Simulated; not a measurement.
**armchair SiC nanoribbon (N = 9, H edges): bands under strain**

Wanted: the relaxed geometry and the bands of the armchair SiC nanoribbon (N = 9, H edges).

Method: DFT PBE, plane waves, PAW; relaxation of a wire's period, in the first sound run; inputs show where later runs differ.

## Step 1: The structure

The cell holds 22 atoms: 9 Si, 9 C and 4 H. Cell: a = 21.861 Å, b = 7.000 Å, c = 5.370 Å, α = 90.0°, β = 90.0°, γ = 90.0°. Vacuum lies along a and b. The structure's axis is c.

## Step 2: Relaxing the period

Band widths follow the bond lengths, so the wire is relaxed first. The atoms and the third cell vector are free; the box across stays fixed as vacuum. A Fermi-Dirac smearing is set since the result may be a metal. The pressure printed is a third of the stress's trace over the whole box, vacuum included; only the stress along the axis is relaxed.

File input.yaml:

```yaml
crystal:
  lattice:
    - [21.861, 0.0, 0.0]
    - [0.0, 7.0, 0.0]
    - [0.0, 0.0, 5.37]
  atoms:
    - { symbol: Si, position: [0.216355888, 0.5, 0.0] }
    - { symbol: Si, position: [0.358177898, 0.5, 0.0] }
    - { symbol: Si, position: [0.499999907, 0.5, 0.0] }
    - { symbol: Si, position: [0.641821916, 0.5, 0.0] }
    - { symbol: Si, position: [0.783643926, 0.5, 0.0] }
    - { symbol: C, position: [0.216355888, 0.5, 0.333333333] }
    - { symbol: C, position: [0.358177898, 0.5, 0.333333333] }
    - { symbol: C, position: [0.499999907, 0.5, 0.333333333] }
    - { symbol: C, position: [0.641821916, 0.5, 0.333333333] }
    - { symbol: C, position: [0.783643926, 0.5, 0.333333333] }
    - { symbol: H, position: [0.173967746, 0.5, 0.432960894] }
    - { symbol: H, position: [0.826032068, 0.5, 0.432960894] }
    - { symbol: Si, position: [0.287266893, 0.5, 0.5] }
    - { symbol: Si, position: [0.429088902, 0.5, 0.5] }
    - { symbol: Si, position: [0.570910912, 0.5, 0.5] }
    - { symbol: Si, position: [0.712732921, 0.5, 0.5] }
    - { symbol: C, position: [0.287266893, 0.5, 0.833333333] }
    - { symbol: C, position: [0.429088902, 0.5, 0.833333333] }
    - { symbol: C, position: [0.570910912, 0.5, 0.833333333] }
    - { symbol: C, position: [0.712732921, 0.5, 0.833333333] }
    - { symbol: H, position: [0.160102466, 0.5, 0.867783985] }
    - { symbol: H, position: [0.839897348, 0.5, 0.867783985] }
kpoints:
  mp_grid: { grid: [1, 1, 15] }
scf:
  occupations: { method: fermi_dirac, width: 0.05 }
hamiltonian:
  xc: pbe
relax:
  cell: { fix: [a, b, alpha, beta, gamma] }
  max_steps: 45
  f_tol: 0.03
```

On the command line:

```
$ dft run input.yaml --threads 4 --pin off --max-ram 16384MiB --backend cpu --events-out ev --progress --plain --runs-dir out
```

Numbers of over 12 decimals in the logs are rounded to 6 here.

The program printed:

```text
Engine: dft, x86_64-unknown-linux-gnu
Pseudopotentials: kind: paw
Pseudopotential: Si, paw, valence charge 4, recommended cutoff 420 eV (normal), Si.paw
Pseudopotential: C, paw, valence charge 4, recommended cutoff 420 eV (normal), C.paw
Pseudopotential: H, paw, valence charge 1, recommended cutoff 420 eV (normal), H.paw
Functional definition: PBE
  parameter kappa = 0.804
  parameter beta = 0.066725
  exchange = pbe_x(kappa = kappa, mu = beta*pi^2/3)
  correlation = pbe_c(beta = beta)
Crystal: 22 atoms, lattice volume = 821.755 Å³
Basis set: ecut = 420 eV, 16063 PW (Γ), exchange–correlation on 300×96×72 points (8 copies of the dense FFT grid, shifted against one another)
Bands: 60, of which v1, the nominal top of the filled ones, is band 38 counted from 1 (37 counted from 0)
Symmetry: 4 space group operations
Space group: Pmm2 (ITA 25), of the structure as read, at distance tolerance 9.4e-5 Å
k-points: 8 of 15 (time reversal used)
Non-local potential: Si, projectors of the file, l = 0: 2, l = 1: 2, l = 2: 2
Non-local potential: C, projectors of the file, l = 0: 2, l = 1: 2, l = 2: 1
Non-local potential: H, projectors of the file, l = 0: 2, l = 1: 1
PAW form: soft (Blöchl's): semilocal exchange-correlation on the pseudo side does not see the compensation charge
PAW one-centre angular grid: Si, 110 points (default); XC on 64 Gauss nodes
PAW one-centre angular grid: C, 110 points (default); XC on 64 Gauss nodes
PAW one-centre angular grid: H, 110 points (default); XC on 64 Gauss nodes
Initial density: superposition of atomic densities (neutral atoms: chi_scale 0, normalization atom), corrected by the library's trained network
Initial wavefunctions: pseudopotential atomic-orbital guess
Functional: x = pbe(κ = 0.804, μ = 0.219515), c = pbe(β = 0.066725)
SCF iter   1: F=—  HF=-8037.528553 eV  |F-HF|=—  |Δ(HF+E_count)|=         —  Δρ=1.89e-3  dr2=4.98e-2  ethr=1.77e-3  ⟨swp⟩=10.2  Hψ=3051  notcnv=0  defer=30
preconditioner: auto → Resta (q_TF=auto, 1.835 Å⁻¹)  ε∞=2.3  [insulator: Δε(μ)=2.307 eV  Ē_g=10.081 eV  σ=0.050 eV  W_gap=1.00  n_scr=86 (ndim 8)  ℏωp=11.3 eV  f_vac=0.534  D(μ)=0.00/eV (n_scr^D=0)  ε∞_Penn≈2.3  vacuum switching on, ρ_ref=7.4e-3 e/Å³]
SCF iter   2: F=—  HF=-8037.537910 eV  |F-HF|=—  |Δ(HF+E_count)|=   9.36e-3  Δρ=1.00e-3  dr2=1.16e-2  ethr=6.56e-5  ⟨swp⟩=3.0  Hψ=899  notcnv=0  defer=108
SCF iter   3: F=—  HF=-8037.544292 eV  |F-HF|=—  |Δ(HF+E_count)|=   6.38e-3  Δρ=4.17e-4  dr2=3.81e-3  ethr=1.52e-5  ⟨swp⟩=2.4  Hψ=655  notcnv=0  defer=108
SCF iter   4: F=—  HF=-8037.544422 eV  |F-HF|=—  |Δ(HF+E_count)|=   1.30e-4  Δρ=1.24e-4  dr2=2.19e-4  ethr=5.01e-6  ⟨swp⟩=2.1  Hψ=622  notcnv=0  defer=108
SCF iter   5: F=—  HF=-8037.544430 eV  |F-HF|=—  |Δ(HF+E_count)|=   7.40e-6  Δρ=5.46e-5  dr2=3.18e-5  ethr=2.88e-7  ⟨swp⟩=2.0  Hψ=641  notcnv=0  defer=108
SCF iter   6: F=—  HF=-8037.545306 eV  |F-HF|=—  |Δ(HF+E_count)|=   8.76e-4  Δρ=2.24e-5  dr2=7.32e-6  ethr=4.19e-8  ⟨swp⟩=2.1  Hψ=733  notcnv=0  defer=116
SCF iter   7: F=—  HF=-8037.545307 eV  |F-HF|=—  |Δ(HF+E_count)|=   1.79e-6  Δρ=6.11e-6  dr2=5.22e-7  ethr=9.63e-9  ⟨swp⟩=2.0  Hψ=607  notcnv=0  defer=116
SCF iter   8: F=-8037.545308 eV  HF=-8037.545308 eV  |F-HF|=1.36e-8  |Δ(HF+E_count)|=   1.70e-7  Δρ=2.33e-6  dr2=4.09e-8  ethr=1.32e-10  ⟨swp⟩=5.0  Hψ=1620  notcnv=0
SCF 1 converged in 8 iterations: F = -8037.545308 eV  dr2 = 4.09e-8
  greatest PAW one-centre occupation: 0.652 electrons in one spin orbital (limit 2), on the C atom at site 9 (counted from 0), in its partial waves of l = 0
relax step   1: F+E_penalty+E_count = -8037.54530756 eV  Δ(F+E_penalty+E_count) = +0.000e0 eV  max|allowed force component| = 1.891e0 eV/Å  Δτ_max = 0.0000 Å  P = +0.051 GPa  Ω = 821.755 Å³  fix = [a, b, alpha, beta, gamma]  reactions: a +0.167, b +0.353 GPa  (8 SCF iters, dr2 threshold 1.00e-7 eV, accepted)
Crystal: 22 atoms, lattice volume = 823.443 Å³
Basis set: ecut = 420 eV, 16087 PW (Γ), exchange–correlation on 300×96×72 points (8 copies of the dense FFT grid, shifted against one another)
Initial density: handed on by an earlier stage of this run
Initial wavefunctions: those handed on with the density
iter 1 solved again at ethr=3.66e-5 eV; its pass at ethr=3.10e-3 eV (dr2=2.78e-2 eV) is discarded
SCF iter   1: F=—  HF=-8037.721932 eV  |F-HF|=—  |Δ(HF+E_count)|=         —  Δρ=2.23e-3  dr2=2.83e-2  ethr=3.66e-5  ⟨swp⟩=4.9  Hψ=2183  notcnv=0
preconditioner: auto → Resta (q_TF=auto, 1.834 Å⁻¹)  ε∞=2.3  [insulator: Δε(μ)=2.347 eV  Ē_g=10.067 eV  σ=0.050 eV  W_gap=1.00  n_scr=86 (ndim 8)  ℏωp=11.3 eV  f_vac=0.539  D(μ)=0.00/eV (n_scr^D=0)  ε∞_Penn≈2.3  vacuum switching on, ρ_ref=7.3e-3 e/Å³]
SCF iter   2: F=—  HF=-8037.716397 eV  |F-HF|=—  |Δ(HF+E_count)|=   5.54e-3  Δρ=1.00e-3  dr2=5.50e-3  ethr=3.66e-5  ⟨swp⟩=2.9  Hψ=767  notcnv=0
SCF iter   3: F=—  HF=-8037.715831 eV  |F-HF|=—  |Δ(HF+E_count)|=   5.66e-4  Δρ=3.54e-4  dr2=1.11e-3  ethr=7.23e-6  ⟨swp⟩=2.0  Hψ=669  notcnv=0
SCF iter   4: F=—  HF=-8037.716550 eV  |F-HF|=—  |Δ(HF+E_count)|=   7.19e-4  Δρ=7.97e-5  dr2=6.51e-5  ethr=1.45e-6  ⟨swp⟩=2.0  Hψ=761  notcnv=0
SCF iter   5: F=—  HF=-8037.716554 eV  |F-HF|=—  |Δ(HF+E_count)|=   3.75e-6  Δρ=2.72e-5  dr2=1.25e-5  ethr=8.56e-8  ⟨swp⟩=2.0  Hψ=676  notcnv=0
SCF iter   6: F=-8037.716553 eV  HF=-8037.716553 eV  |F-HF|=6.98e-8  |Δ(HF+E_count)|=   4.69e-7  Δρ=1.05e-5  dr2=1.02e-6  ethr=2.89e-9  ⟨swp⟩=3.2  Hψ=1821  notcnv=0
SCF 2 converged in 6 iterations: F = -8037.716553 eV  dr2 = 1.02e-6
relax step   2: F+E_penalty+E_count = -8037.71655327 eV  Δ(F+E_penalty+E_count) = -1.712e-1 eV  max|allowed force component| = 7.779e-1 eV/Å  Δτ_max = 0.0509 Å  P = +0.028 GPa  Ω = 823.443 Å³  energy of the carried Pulay correction = -7.558e-4 eV  fix = [a, b, alpha, beta, gamma]  reactions: a +0.046, b +0.347 GPa  (6 SCF iters, dr2 threshold 2.20e-6 eV, accepted)
Crystal: 22 atoms, lattice volume = 823.403 Å³
iter 1 solved again at ethr=2.04e-5 eV; its pass at ethr=3.10e-3 eV (dr2=1.55e-2 eV) is discarded
SCF iter   1: F=—  HF=-8037.751646 eV  |F-HF|=—  |Δ(HF+E_count)|=         —  Δρ=1.48e-3  dr2=1.58e-2  ethr=2.04e-5  ⟨swp⟩=3.8  Hψ=1966  notcnv=0
preconditioner: auto → Resta (q_TF=auto, 1.834 Å⁻¹)  ε∞=2.3  [insulator: Δε(μ)=2.391 eV  Ē_g=10.088 eV  σ=0.050 eV  W_gap=1.00  n_scr=86 (ndim 8)  ℏωp=11.3 eV  f_vac=0.538  D(μ)=0.00/eV (n_scr^D=0)  ε∞_Penn≈2.3  vacuum switching on, ρ_ref=7.4e-3 e/Å³]
SCF iter   2: F=—  HF=-8037.748153 eV  |F-HF|=—  |Δ(HF+E_count)|=   3.49e-3  Δρ=5.82e-4  dr2=2.28e-3  ethr=2.04e-5  ⟨swp⟩=2.0  Hψ=721  notcnv=0
SCF iter   3: F=—  HF=-8037.747902 eV  |F-HF|=—  |Δ(HF+E_count)|=   2.50e-4  Δρ=2.79e-4  dr2=5.75e-4  ethr=3.00e-6  ⟨swp⟩=2.0  Hψ=671  notcnv=0
SCF iter   4: F=—  HF=-8037.748763 eV  |F-HF|=—  |Δ(HF+E_count)|=   8.60e-4  Δρ=7.97e-5  dr2=6.35e-5  ethr=7.56e-7  ⟨swp⟩=2.2  Hψ=715  notcnv=0
SCF iter   5: F=—  HF=-8037.748763 eV  |F-HF|=—  |Δ(HF+E_count)|=   8.51e-7  Δρ=2.16e-5  dr2=7.07e-6  ethr=8.35e-8  ⟨swp⟩=2.8  Hψ=794  notcnv=0
SCF iter   6: F=-8037.748763 eV  HF=-8037.748763 eV  |F-HF|=8.51e-8  |Δ(HF+E_count)|=   3.16e-7  Δρ=7.33e-6  dr2=4.06e-7  ethr=2.89e-9  ⟨swp⟩=5.0  Hψ=1550  notcnv=0
SCF 3 converged in 6 iterations: F = -8037.748763 eV  dr2 = 4.06e-7
  greatest PAW one-centre occupation: 0.654 electrons in one spin orbital (limit 2), on the C atom at site 5 (counted from 0), in its partial waves of l = 0
relax step   3: F+E_penalty+E_count = -8037.74876324 eV  Δ(F+E_penalty+E_count) = -3.221e-2 eV  max|allowed force component| = 6.232e-2 eV/Å  Δτ_max = 0.0260 Å  P = +0.143 GPa  Ω = 823.403 Å³  energy of the carried Pulay correction = -7.380e-4 eV  fix = [a, b, alpha, beta, gamma]  reactions: a +0.030, b +0.343 GPa  (6 SCF iters, dr2 threshold 2.20e-6 eV, accepted)
[...]
relax step   4: F+E_penalty+E_count = -8037.74903346 eV  Δ(F+E_penalty+E_count) = -2.702e-4 eV  max|allowed force component| = 2.787e-2 eV/Å  Δτ_max = 0.0083 Å  P = +0.105 GPa  Ω = 823.549 Å³  energy of the carried Pulay correction = -8.031e-4 eV  fix = [a, b, alpha, beta, gamma]  reactions: a -0.020, b +0.343 GPa  (5 SCF iters, dr2 threshold 2.43e-7 eV, accepted)
Initial wavefunctions: pseudopotential atomic-orbital guess (no wavefunctions were taken with the density)
iter 1 solved again at ethr=3.84e-7 eV; its pass at ethr=3.10e-3 eV (dr2=2.92e-4 eV) is discarded
SCF iter   1: F=—  HF=-8037.748714 eV  |F-HF|=—  |Δ(HF+E_count)|=         —  Δρ=1.44e-5  dr2=1.81e-7  ethr=3.84e-7  ⟨swp⟩=5.8  Hψ=4616  notcnv=0
eigensolver tolerance schedule: the retry pair's looser diagonalisation over-reported the residual by 1609.05 of it (diagonalisation noise at 0.25 of the residual, at the tolerance the schedule requests for it); recorded, not acted on — ethr = c·dr2/N_el stays at c = 1.0e-1
preconditioner: auto → Resta (q_TF=auto, 1.834 Å⁻¹)  ε∞=2.3  [insulator: Δε(μ)=2.377 eV  Ē_g=10.080 eV  σ=0.050 eV  W_gap=1.00  n_scr=86 (ndim 8)  ℏωp=11.3 eV  f_vac=0.538  D(μ)=0.00/eV (n_scr^D=0)  ε∞_Penn≈2.3  vacuum switching on, ρ_ref=7.4e-3 e/Å³]
SCF iter   2: F=—  HF=-8037.749787 eV  |F-HF|=—  |Δ(HF+E_count)|=   1.07e-3  Δρ=7.53e-6  dr2=5.50e-8  ethr=2.39e-10  ⟨swp⟩=3.0  Hψ=1066  notcnv=0
SCF iter   3: F=—  HF=-8037.749849 eV  |F-HF|=—  |Δ(HF+E_count)|=   6.17e-5  Δρ=3.04e-6  dr2=1.23e-8  ethr=7.24e-11  ⟨swp⟩=2.0  Hψ=767  notcnv=0
SCF iter   4: F=—  HF=-8037.749862 eV  |F-HF|=—  |Δ(HF+E_count)|=   1.30e-5  Δρ=4.79e-7  dr2=2.85e-9  ethr=1.61e-11  ⟨swp⟩=2.4  Hψ=791  notcnv=0
SCF iter   5: F=—  HF=-8037.749862 eV  |F-HF|=—  |Δ(HF+E_count)|=   2.70e-7  Δρ=1.47e-7  dr2=3.03e-10  ethr=3.75e-12  ⟨swp⟩=2.0  Hψ=767  notcnv=0
SCF iter   6: F=-8037.749862 eV  HF=-8037.749862 eV  |F-HF|=2.38e-8  |Δ(HF+E_count)|=   4.15e-9  Δρ=8.52e-8  dr2=4.06e-11  ethr=1.00e-12  ⟨swp⟩=4.8  Hψ=1424  notcnv=0
SCF 5 converged in 6 iterations: F = -8037.749862 eV  dr2 = 4.06e-11
relax step   5: F+E_penalty+E_count = -8037.74986228 eV  Δ(F+E_penalty+E_count) = -8.288e-4 eV  max|allowed force component| = 2.777e-2 eV/Å  Δτ_max = 0.0000 Å  P = +0.106 GPa  Ω = 823.549 Å³  fix = [a, b, alpha, beta, gamma]  reactions: a -0.021, b +0.344 GPa  stress off target by 5.44e-3 GPa on what of the cell is left free  SCF on the basis re-selected at this cell (its energy is not comparable with the rows above)  (6 SCF iters)
basis re-selected at this cell: Δ(F+E_penalty+E_count) = -8.288e-4 eV, ΔP = +0.000 GPa vs the last step (what re-selecting the basis moved, of the pressure what is left beyond the Pulay correction that the steps carried, after the strain that the cell walked since its last selection, with what the two solves' SCF thresholds leave and, on support functions, any second-order correction that the steps lacked; it is no m [...]
SCF converged after 6 iterations
Free energy (F): -8037.749862 eV
Harris-Foulkes:  -8037.749862 eV  (|F-HF|=2.38e-8)
Internal energy: -8037.749862 eV  (E = F + TS)
E sigma→0 (E₀):  -8037.749862 eV
Fermi energy:    -0.339881 eV
--- Per-component energies (eV) ---
  E_band       = -541.175977
  E_kinetic    = 1234.753170
  E_local      = -10416.197657  (includes V_loc(G=0)·N_el)
  E_nonlocal   = 481.646460
  E_hartree    = 4622.341262
  E_xc         = -964.633452
  E_vxc        = -1001.061369  (∫ρ·V_xc dr)
  E_paw        = -5510.663570  (= ΣΔE_a)
  E_vpaw       = -84.994480  (= ΣTr[D̂ρ^β])
  E_aug_tail   = -0.005027  (compensation charges beyond the density's cutoff)
  E_ewald      = 2515.008952
  E_smearing   = -0.000000  (= −TS)
  E_closure    = -0.000000  (closes the sum)
  Σ components = -8037.749862   (vs F -8037.749862, Δ=0.00e0)
--- Forces (eV/Å), atoms counted from 1 ---
  atom   1  Si     0.00063381     0.00000000     0.00186187
  atom   2  Si     0.00256508     0.00000000     0.00042320
  atom   3  Si     0.00000000     0.00000000     0.00041086
  atom   4  Si    -0.00256508     0.00000000     0.00042320
  atom   5  Si    -0.00063381     0.00000000     0.00186187
  atom   6  C     -0.00865526     0.00000000    -0.01524901
  atom   7  C     -0.00036297     0.00000000     0.00015015
  atom   8  C      0.00000000     0.00000000     0.00140498
  atom   9  C      0.00036297     0.00000000     0.00015015
  atom  10  C      0.00865526     0.00000000    -0.01524901
  atom  11  H     -0.00411224     0.00000000     0.00753438
  atom  12  H      0.00411224     0.00000000     0.00753438
  atom  13  Si    -0.00029825     0.00000000     0.00025233
  atom  14  Si    -0.00058055     0.00000000    -0.00307001
  atom  15  Si     0.00058055     0.00000000    -0.00307001
  atom  16  Si     0.00029825     0.00000000     0.00025233
  atom  17  C     -0.01619065     0.00000000    -0.00241431
  atom  18  C     -0.00109075     0.00000000     0.00099287
  atom  19  C      0.00109075     0.00000000     0.00099287
  atom  20  C      0.01619065     0.00000000    -0.00241431
  atom  21  H      0.02776940     0.00000000     0.00861560
  atom  22  H     -0.02776940     0.00000000     0.00861560
  max |Σ_I F_I| component: 1.00e-5 eV/Å
--- Stress (GPa, compression-positive) ---
       -0.021175       0.000000       0.000000
        0.000000       0.344087       0.000000
        0.000000       0.000000      -0.005436
  P = ⅓ Tr σ = 0.1058 GPa (1.058 kbar)
--- Relaxed structure (4 steps of the walk, 4 accepted, 1 SCFs on fresh bases) ---
  F+E_penalty+E_count = -8037.74986228 eV   max|allowed force component| = 2.777e-2 eV/Å   (the final SCF, on the basis selected at the relaxed cell)
  cell:  # Å, volume = 823.5486 Å³
    - [21.861, 0.0, 0.0]
    - [0.0, 7.0, 0.0]
    - [0.0, 0.0, 5.381721]
  atoms:
    - { symbol: Si, position: [0.219247, 0.5, 0.00756805] }
    - { symbol: Si, position: [0.358829, 0.5, 0.000492899] }
    - { symbol: Si, position: [0.499999907, 0.5, -0.000321926] }
    - { symbol: Si, position: [0.641171, 0.5, 0.000492899] }
    - { symbol: Si, position: [0.780753, 0.5, 0.00756805] }
    - { symbol: C, position: [0.217487, 0.5, 0.331542] }
    - { symbol: C, position: [0.358286, 0.5, 0.333037] }
    - { symbol: C, position: [0.499999907, 0.5, 0.332604] }
    - { symbol: C, position: [0.641714, 0.5, 0.333037] }
    - { symbol: C, position: [0.782512, 0.5, 0.331542] }
    - { symbol: H, position: [0.173553, 0.5, 0.427490] }
    - { symbol: H, position: [0.826447, 0.5, 0.427490] }
    - { symbol: Si, position: [0.287305, 0.5, 0.499861] }
    - { symbol: Si, position: [0.429197, 0.5, 0.499741] }
    - { symbol: Si, position: [0.570802, 0.5, 0.499741] }
    - { symbol: Si, position: [0.712695, 0.5, 0.499861] }
    - { symbol: C, position: [0.288116, 0.5, 0.832811] }
    - { symbol: C, position: [0.429370, 0.5, 0.832439] }
    - { symbol: C, position: [0.570629, 0.5, 0.832439] }
    - { symbol: C, position: [0.711884, 0.5, 0.832811] }
    - { symbol: H, position: [0.159974, 0.5, 0.869622] }
    - { symbol: H, position: [0.840025, 0.5, 0.869622] }
```

Elapsed: 41 s, on 4 threads of Intel Xeon Platinum 8375C at 2.90GHz (Ice Lake), shared host; peak memory 1.4 GiB.

The steps of the relaxation:

```csv
step,energy less that of the first step (eV),largest force component (eV/Å),pressure (GPa),volume (Å³)
1,0.0000,1.8911,0.05,821.75
2,-0.1712,0.7779,0.03,823.44
3,-0.2035,0.0623,0.14,823.40
4,-0.2037,0.0279,0.11,823.55
5*,-0.2046,0.0278,0.11,823.55
```

Relaxation steps marked * repeat the geometry before them on a plane-wave basis chosen anew for their cell, so energy and pressure can jump there.

Forces are held to the 4 operations that the run works with; a distortion that breaks them can't arise in this run.

```csv
cell as run,before,after,change
c (Å),5.370,5.382,+0.2 %
```

The atoms that moved most (Å, along periodic axes as changes of fractional coordinates times the final cell, across vacuum about the mean position):

```csv
atom,dx,dy,dz,length
Si5,-0.063,0.000,0.041,0.075
Si1,0.063,0.000,0.041,0.075
H11,-0.009,0.000,-0.029,0.031
H12,0.009,0.000,-0.029,0.031
C6,0.025,0.000,-0.010,0.027
C10,-0.025,0.000,-0.010,0.027
C20,-0.019,0.000,-0.003,0.019
C17,0.019,0.000,-0.003,0.019
```

Numbers from this step:

| Item | Value |
| --- | --- |
| cell length along the wire | 5.382 Å |

The cell's length comes to 5.382 Å with spin left out.

[end of part 1 of 3]

[Logs are printed without paths, hosts, clocks, repeated set-up lines and the standing remarks that a program may print on its own settings, such as how far it seeks lower states.]

[Hosts, paths, dates, database ids (printed as entryN), source tags and the programs' standing remarks are cut or masked in the printed files.]
